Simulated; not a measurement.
The calculation used DFT PBE, scalar-relativistic, plane waves, PAW. Cutoff 420 eV, Γ-centred meshes of about 0.25 Å⁻¹ or finer for metals and 0.3 Å⁻¹ for insulators (2π included), Gaussian smearing. No spin polarisation.

All energies are static (0 K, no zero-point motion).

Compare these two cells of Si3IrRu, each relaxed at this level.

A.

```
CELL_PARAMETERS angstrom
3.64597 0.00000 0.00000
0.00000 3.64597 0.00000
0.00000 0.00000 6.06260
ATOMIC_POSITIONS crystal
Si 0.00000 0.50000 0.41706
Si 0.50000 0.00000 0.41706
Si 0.50000 0.50000 0.05257
Ru 0.50000 0.50000 0.65958
Ir 0.00000 0.00000 0.14394
```

B.

```
CELL_PARAMETERS angstrom
3.23182 0.00000 0.00000
0.00000 3.23182 0.00000
0.00000 0.00000 7.61484
ATOMIC_POSITIONS crystal
Si 0.50000 0.50000 0.32266
Si 0.50000 0.50000 0.67734
Si 0.00000 0.00000 0.00000
Ru 0.00000 0.00000 0.50000
Ir 0.50000 0.50000 0.00000
```

Problem. Which form is favoured at zero pressure, and by what margin per atom?

Solution. A is lower, by 29 meV/atom. A has space group P4mm (No. 99), 16.1 Å³/atom and no gap on its mesh; B has space group P4/mmm (No. 123), 15.9 Å³/atom and no gap. Counting Si atoms around Ir and Ru (those within 1.25 times the shortest such distance or 1.15 times the sum of covalent radii, 1.27 where that leaves under three), A has Ru 5, Ir 8 and B has Ru 8, Ir 6. In A, around Si on a site of symmetry 2mm lie 2 Ru at 2.34 Å, 2 Ir at 2.46 Å, 4 Si at 2.58 Å and 2 Si at 2.86 Å; Ru is surrounded by 5 Si at 2.34–2.38 Å; around Ir lie 4 Si at 2.46 Å and 4 Si at 2.64 Å; 1 more site not described. In B, Si on a site of symmetry 4mm is surrounded by 1 Ir at 2.46 Å, 4 Ru at 2.65 Å and 1 Si at 2.70 Å; Ru is surrounded by 8 Si at 2.65 Å; around Ir lie 4 Si at 2.29 Å and 2 Si at 2.46 Å; 1 more site not described. Both come from trial cells of a structure search, whose lowest cell (P1, 15.3 Å³/atom) lies 195 meV/atom below the lower of the two.

The k mesh leaves some 4 meV/atom of noise in the energy of each metallic cell. Spin–orbit coupling, which can matter for Ir, is left out. Trial moments fell under 0.15 μB along the way in P4mm and P4/mmm; another start might hold them. Cells relaxed within their symmetry can be saddle points. Some candidate types were left out of the draw beforehand, so a known form may be missing.

Wall-clock times, where recorded: PBE single point (2 runs, 5 atoms), 5.9 to 13 s each; PBE cell relaxation (3 runs, 5 to 10 atoms), 18 s to 4.2 min each. They ran on one thread of Intel Xeon 6975P-C (Granite Rapids). Launch command: `dft run input.yaml --threads 1 --pin off --max-ram 2560MiB --backend cpu --events-out ev --progress --plain --runs-dir out`. This isn't a like-for-like benchmark. The hosts were shared, and the program was a development build.
